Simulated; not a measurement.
The calculation used an electronic-structure code, DFT PBE, scalar-relativistic, plane waves, PAW. Cutoff 420 eV, Γ-centred meshes of about 0.25 Å⁻¹ or finer for metals and 0.3 Å⁻¹ for insulators (2π included), Gaussian smearing. These runs have no spin polarisation.

All energies are static (0 K, no zero-point motion).

Two relaxed structures of Ti4AlN3:

A.

```yaml
crystal:
  lattice:
    - [2.96820, 0.00000, 0.00000]
    - [-1.48410, 2.57054, 0.00000]
    - [0.00000, 0.00000, 23.89553]
  atoms:
    - { symbol: Ti, position: [0.66667, 0.33333, 0.94580] }
    - { symbol: Ti, position: [0.33333, 0.66667, 0.84472] }
    - { symbol: Ti, position: [0.33333, 0.66667, 0.05421] }
    - { symbol: Ti, position: [0.66667, 0.33333, 0.15528] }
    - { symbol: Ti, position: [0.66667, 0.33333, 0.55420] }
    - { symbol: Ti, position: [0.33333, 0.66667, 0.65528] }
    - { symbol: Ti, position: [0.33333, 0.66667, 0.44579] }
    - { symbol: Ti, position: [0.66667, 0.33333, 0.34472] }
    - { symbol: Al, position: [0.66667, 0.33333, 0.75000] }
    - { symbol: Al, position: [0.33333, 0.66667, 0.25000] }
    - { symbol: N, position: [0.00000, 0.00000, 0.89113] }
    - { symbol: N, position: [0.00000, 0.00000, 0.10887] }
    - { symbol: N, position: [0.00000, 0.00000, 0.00000] }
    - { symbol: N, position: [0.00000, 0.00000, 0.60887] }
    - { symbol: N, position: [0.00000, 0.00000, 0.39113] }
    - { symbol: N, position: [0.00000, 0.00000, 0.50000] }
```

B.

```yaml
crystal:
  lattice:
    - [1.49779, 0.86475, 11.80672]
    - [-1.49779, 0.86475, 11.80672]
    - [0.00000, -1.72949, 11.80672]
  atoms:
    - { symbol: Ti, position: [0.86889, 0.86889, 0.86889] }
    - { symbol: Ti, position: [0.39805, 0.39805, 0.39805] }
    - { symbol: Ti, position: [0.13111, 0.13111, 0.13111] }
    - { symbol: Ti, position: [0.60194, 0.60194, 0.60194] }
    - { symbol: Al, position: [0.00000, 0.00000, 0.00000] }
    - { symbol: N, position: [0.23673, 0.23673, 0.23673] }
    - { symbol: N, position: [0.76327, 0.76327, 0.76327] }
    - { symbol: N, position: [0.50000, 0.50000, 0.50000] }
```

Question: Which form is favoured at zero pressure, and by what margin per atom?

Answer: B is lower, by 37 meV/atom. A has space group P6_3/mmc (No. 194), 11.4 Å³/atom and no gap on its mesh; B has space group R-3m (No. 166), 11.5 Å³/atom and no gap. In A, around Ti on its first site lie 6 N at 2.15 Å; around Al lie 6 Ti at 2.84 Å and 6 Al at 2.97 Å; N on a site of symmetry 3m has 6 Ti at 2.04–2.15 Å; 2 more sites not described. In B, Ti on its first site is surrounded by 6 N at 2.12–2.14 Å and 12 Ti at 2.92–3.06 Å; Al is surrounded by 6 Ti at 2.87 Å and 6 Al at 3.00 Å; N on a site of symmetry 3m has 6 Ti at 2.07–2.12 Å; 2 more sites not described. Both come from trial cells of a structure search, whose lowest cell (P6_3/mmc, 11.4 Å³/atom) lies 42 meV/atom below the lower of the two. The part of the Crystallography Open Database at hand lists Ti4AlN3 in space group No. 194, among them P6_3/mmc; no cell here was matched to those entries.

Trial moments fell under 0.15 μB along the way in P6_3/mmc; another start might hold them. Cells relaxed within their symmetry can be saddle points. Some candidate types were left out of the draw beforehand, so a known form may be missing.

B is favoured over A by 37 meV/atom, but neither is the ground state, since the search found another P6_3/mmc cell 42 meV/atom below B. The coordinates show that the two differ in stacking. B has rock-salt-like Ti–N slabs with octahedral Ti, but its Al sits between staggered Ti layers, in an octahedral site. A keeps the trigonal-prismatic Al typical of MAX phases, but the N layers around its inner Ti are eclipsed, making those Ti sites prismatic as well. This probably costs A more than the Al site gains it, because eclipsed N layers repel each other more strongly and octahedral coordination suits Ti d–N p bonding in the nitride.

The established Ti4AlN3 structure combines octahedral Ti with prismatic Al, so A is a different stacking despite sharing its space group. The lower P6_3/mmc cell is plausibly that known phase. B's advantage over A therefore doesn't contradict experiment, though the total energies alone don't separate the slab and Al-site contributions.

Time and hardware: 4 of the runs behind this (PBE cell relaxation; inputs of 8 to 16 atoms) needed 2.3 to 4.4 min of wall time each, on one thread of Arm Neoverse V2. Launch command: `dft run input.yaml --threads 1 --pin off --max-ram 2560MiB --backend cpu --events-out ev --progress --plain --runs-dir out`. The hosts were shared with other jobs. The program was a development build.
